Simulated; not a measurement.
Free-standing sheet of LaSI, relaxed with PBE+D3(BJ):

```xyz
3
Lattice="4.2391 0.0000 0.0000 -2.1196 3.6712 0.0000 0.0000 0.0000 32.0000" Properties=species:S:1:pos:R:3 pbc="T T F"
La    0.0000    0.0000   16.3294
S     0.0000    2.4475   17.6415
I     0.0000    2.4475   14.0291
```

All runs: unnamed code, plane waves and PAW. First level: PBE+D3(BJ), scalar-relativistic. Settings: cutoff 420 eV, Γ-centred mesh 6×6×1 on the computed 3-atom cell, Gaussian smearing of 0.02 eV; no spin polarisation. The sheet is isolated along c (Coulomb cut-off).

```
Band gap on the sampled k points                  : 2.61 eV
Least direct gap                                  : 2.61 eV (the gap is direct)
Ionisation potential from the Kohn-Sham band edge : 7.02 eV (top face), 6.53 eV (bottom face)
Electron affinity from the Kohn-Sham band edge    : 4.41 eV (top face), 3.92 eV (bottom face)
```

**Question.** What does r2SCAN give at the same atoms (6×6×1 mesh, 500 eV)?

**Answer.** Band gap on the sampled k points 2.90 eV; least direct gap 2.90 eV (the gap is direct); ionisation potential from the Kohn-Sham band edge 7.35 eV (top face), 6.85 eV (bottom face); electron affinity from the Kohn-Sham band edge 4.44 eV (top face), 3.95 eV (bottom face).

Spin-orbit coupling is left out, which matters for the bands of heavy elements. Empty f levels come out too low without a Hubbard U and can form the conduction band's edge or flat bands above it. The sheet is a generated trial structure of the 1H type, which may not exist.

Wall times with 3 atoms in the input: PBE+D3(BJ) cell relaxation, 12 s; r2SCAN single point, 28 s. They ran on 2 threads of Arm Neoverse V1. Launch command: `dft run input.yaml --threads 2 --pin off --max-ram 5632MiB --backend cpu --events-out ev --progress --plain --runs-dir out`. The times give a sense of scale, and aren't a controlled comparison. The hosts were shared, so the times are rough. The program was a development build.
